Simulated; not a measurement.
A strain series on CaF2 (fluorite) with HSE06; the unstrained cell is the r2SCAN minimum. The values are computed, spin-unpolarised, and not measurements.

Input of the unstrained run:
```yaml
crystal:
  lattice:
    - [0.0, 2.7195929739, 2.7195929739]
    - [2.7195929739, 0.0, 2.7195929739]
    - [2.7195929739, 2.7195929739, 0.0]
  atoms:
    - { symbol: Ca, position: [0.0, 0.0, 0.0] }
    - { symbol: F, position: [0.25, 0.25, 0.25] }
    - { symbol: F, position: [0.75, 0.75, 0.75] }
kpoints:
  mp_grid: { grid: [6, 6, 6] }
  band_path:
    path:
      - [0.0, 0.0, 0.0]
      - [0.5, 0.0, 0.5]
      - [0.625, 0.25, 0.625]
      - [0.375, 0.375, 0.75]
      - [0.5, 0.5, 0.5]
      - [0.5, 0.25, 0.75]
    npoints: 1
hamiltonian:
  xc: hse06
scf:
  occupations: { method: fixed }
  n_extra_bands: 4
output:
  forces: true
  stress: true
  eigenvalues: true
```

Its main results, and the levels near the gap at the points of the path (eV from the Fermi energy, bands numbered from 0, names kept under strain):
```
Crystal: 3 atoms, lattice volume = 40.229 Å³
Basis set: ecut = 420 eV, 749 PW (Γ)
Symmetry: 48 space group operations
Space group: Fm-3m (ITA 225)
k-points: 16 of 216
Free energy (F): -3440.367604 eV
Fermi energy:    1.834437 eV
--- Forces (eV/Å), atoms counted from 1 ---
  atom   1  Ca      0.00000      0.00000      0.00000
  atom   2  F       0.00000      0.00000      0.00000
  atom   3  F       0.00000      0.00000      0.00000
--- Stress (GPa, compression-positive) ---
        1.352038       0.000000       0.000000
        0.000000       1.352038       0.000000
        0.000000       0.000000       1.352038
  P = ⅓ Tr σ = 1.3520 GPa (13.520 kbar)
```
```tsv
point	band_9	band_10	band_11	band_12	band_13	band_14
Γ	-0.269	-0.269	-0.269	9.449	11.859	11.859
X	-0.371	-0.371	0.000	10.494	12.272	12.942
U	-0.668	-0.461	-0.099	10.781	12.463	12.602
K	-0.668	-0.461	-0.099	10.781	12.463	12.602
L	-1.297	-0.893	-0.893	12.090	12.090	12.505
W	-1.104	-0.279	-0.097	10.851	12.525	12.704
```

Another run changes these blocks:
```yaml
crystal:
  lattice:
    - [0.0, 2.7195929739, 2.7467889036]
    - [2.7195929739, 0.0, 2.7467889036]
    - [2.7195929739, 2.7195929739, 0.0]
  atoms:
    - { symbol: Ca, position: [0.0, 0.0, 0.0] }
    - { symbol: F, position: [0.25, 0.25, 0.25] }
    - { symbol: F, position: [0.75, 0.75, 0.75] }
```

```
Crystal: 3 atoms, lattice volume = 40.632 Å³
Basis set: ecut = 420 eV, 789 PW (Γ)
Symmetry: 16 space group operations
Space group: I4/mmm (ITA 139)
k-points: 30 of 216
Free energy (F): -3440.368892 eV
Fermi energy:    1.758875 eV
--- Forces (eV/Å), atoms counted from 1 ---
  atom   1  Ca      0.00000      0.00000      0.00000
  atom   2  F       0.00000      0.00000      0.00000
  atom   3  F       0.00000      0.00000      0.00000
--- Stress (GPa, compression-positive) ---
        0.888820       0.000000       0.000000
        0.000000       0.888820       0.000000
        0.000000       0.000000      -0.331216
  P = ⅓ Tr σ = 0.4821 GPa (4.821 kbar)
```
```tsv
point	band_9	band_10	band_11	band_12	band_13	band_14
Γ	-0.331	-0.263	-0.263	9.365	11.764	11.834
X	-0.431	-0.349	0.000	10.445	12.217	12.866
U	-0.685	-0.474	-0.096	10.722	12.403	12.531
K	-0.664	-0.467	-0.155	10.739	12.334	12.524
L	-1.302	-0.907	-0.902	12.019	12.026	12.415
W	-1.096	-0.312	-0.121	10.812	12.437	12.586
```

**Question.** Which strain is this, and what did it do?

**Answer.** Uniaxial +1.0 % along z, other directions held, atoms relaxed again. HSE06: the gap goes from 9.449 to 9.365 eV (-0.084 eV).

Xy shear, engineering strain (angle) -3.0 %. The input changes in these blocks:
```yaml
crystal:
  lattice:
    - [-0.0407938946, 2.7195929739, 2.7195929739]
    - [2.7195929739, -0.0407938946, 2.7195929739]
    - [2.6787990792, 2.6787990792, 0.0]
  atoms:
    - { symbol: Ca, position: [0.0, 0.0, 0.0] }
    - { symbol: F, position: [0.2520830151, 0.2520830151, 0.2479169849] }
    - { symbol: F, position: [0.7479169849, 0.7479169849, 0.7520830151] }
output:
  forces: true
  stress: true
  eigenvalues: true
  write_density: true
  write_potential: true
  elf: true
  volumetric_format: npy
```

```
Crystal: 3 atoms, lattice volume = 40.220 Å³
Basis set: ecut = 420 eV, 789 PW (Γ)
Symmetry: 8 space group operations
Space group: Immm (ITA 71)
k-points: 46 of 216
Free energy (F): -3440.363732 eV
Fermi energy:    1.836591 eV
--- Forces (eV/Å), atoms counted from 1 ---
  atom   1  Ca      0.00000      0.00000      0.00000
  atom   2  F       0.00000      0.00000    -0.00738
  atom   3  F       0.00000      0.00000      0.00738
--- Stress (GPa, compression-positive) ---
        1.400074       1.004720       0.000000
        1.004720       1.400074       0.000000
        0.000000       0.000000       1.404033
  P = ⅓ Tr σ = 1.4014 GPa (14.014 kbar)
```
```tsv
point	band_9	band_10	band_11	band_12	band_13	band_14
Γ	-0.289	-0.269	-0.250	9.451	11.854	11.864
X	-0.374	-0.372	-0.001	10.497	12.268	12.946
U	-0.669	-0.462	-0.101	10.783	12.456	12.604
K	-0.626	-0.495	-0.107	10.811	12.490	12.561
L	-1.293	-0.917	-0.852	12.019	12.178	12.542
W	-1.104	-0.280	-0.097	10.854	12.516	12.700
```

HSE06: the gap goes from 9.449 to 9.451 eV (+0.002 eV).

Another run changes these blocks:
```yaml
crystal:
  lattice:
    - [-0.0174599415, 2.7157309972, 2.7157309972]
    - [2.7157309972, -0.0174599415, 2.7157309972]
    - [2.7157309972, 2.7157309972, -0.0174599415]
  atoms:
    - { symbol: Ca, position: [0.0, 0.0, 0.0] }
    - { symbol: F, position: [0.2504043997, 0.2504043997, 0.2504043997] }
    - { symbol: F, position: [0.7495956003, 0.7495956003, 0.7495956003] }
```

```
Crystal: 3 atoms, lattice volume = 40.444 Å³
Basis set: ecut = 420 eV, 779 PW (Γ)
Symmetry: 12 space group operations
Space group: R-3m (ITA 166)
k-points: 32 of 216
Free energy (F): -3440.368653 eV
Fermi energy:    1.783516 eV
--- Forces (eV/Å), atoms counted from 1 ---
  atom   1  Ca      0.00000      0.00000      0.00000
  atom   2  F       0.00028      0.00028      0.00028
  atom   3  F     -0.00028    -0.00028    -0.00028
--- Stress (GPa, compression-positive) ---
        0.886039       0.217385       0.217385
        0.217385       0.886039       0.217385
        0.217385       0.217385       0.886039
  P = ⅓ Tr σ = 0.8860 GPa (8.860 kbar)
```
```tsv
point	band_9	band_10	band_11	band_12	band_13	band_14
Γ	-0.276	-0.264	-0.264	9.415	11.837	11.837
X	-0.379	-0.355	0.000	10.478	12.238	12.911
U	-0.653	-0.466	-0.100	10.769	12.433	12.564
K	-0.653	-0.466	-0.100	10.769	12.433	12.564
L	-1.286	-0.885	-0.885	12.070	12.070	12.488
W	-1.084	-0.277	-0.096	10.833	12.496	12.646
```

**Question.** Which strain is this, and what did it do?

**Answer.** Epitaxial +0.5 % in the plane normal to [111], free normal strain -0.46 %, atoms relaxed again. HSE06: the gap goes from 9.449 to 9.415 eV (-0.034 eV).

Epitaxial +2.0 % in the xy plane, free normal strain -1.06 %. The input changes in these blocks:
```yaml
crystal:
  lattice:
    - [0.0, 2.7739848333, 2.6906520933]
    - [2.7739848333, 0.0, 2.6906520933]
    - [2.7739848333, 2.7739848333, 0.0]
  atoms:
    - { symbol: Ca, position: [0.0, 0.0, 0.0] }
    - { symbol: F, position: [0.25, 0.25, 0.25] }
    - { symbol: F, position: [0.75, 0.75, 0.75] }
```

```
Crystal: 3 atoms, lattice volume = 41.409 Å³
Basis set: ecut = 420 eV, 829 PW (Γ)
Symmetry: 16 space group operations
Space group: I4/mmm (ITA 139)
k-points: 30 of 216
Free energy (F): -3440.358838 eV
Fermi energy:    1.682303 eV
--- Forces (eV/Å), atoms counted from 1 ---
  atom   1  Ca      0.00000      0.00000      0.00000
  atom   2  F       0.00000      0.00000      0.00000
  atom   3  F       0.00000      0.00000      0.00000
--- Stress (GPa, compression-positive) ---
       -2.286691       0.000000       0.000000
        0.000000      -2.286691       0.000000
        0.000000       0.000000       1.364118
  P = ⅓ Tr σ = -1.0698 GPa (-10.698 kbar)
```
```tsv
point	band_9	band_10	band_11	band_12	band_13	band_14
Γ	-0.447	-0.447	-0.238	9.133	11.509	11.734
X	-0.566	-0.317	-0.165	10.271	11.895	12.657
U	-0.772	-0.511	-0.265	10.573	12.088	12.321
K	-0.781	-0.585	-0.086	10.527	12.289	12.335
L	-1.374	-0.994	-0.978	11.813	11.839	12.175
W	-1.171	-0.373	-0.129	10.582	12.293	12.376
```

HSE06: the gap goes from 9.449 to 9.133 eV (-0.316 eV).

The program warns that its thresholds are loose for a hybrid's stress.

The meshes of the hybrids are coarse, so their gaps aren't converged to the digits shown.

Time and hardware: 5 timed runs behind this (HSE06 single point; inputs of 3 atoms) took 1.9 to 2.8 min of wall time each (median 2.5 min), on 2 threads (processor not recorded). Launch command: `dft run input.yaml --threads 2 --pin off --max-ram 2211MiB --backend cpu --events-out ev --progress --plain --runs-dir out`. The program was a development build.
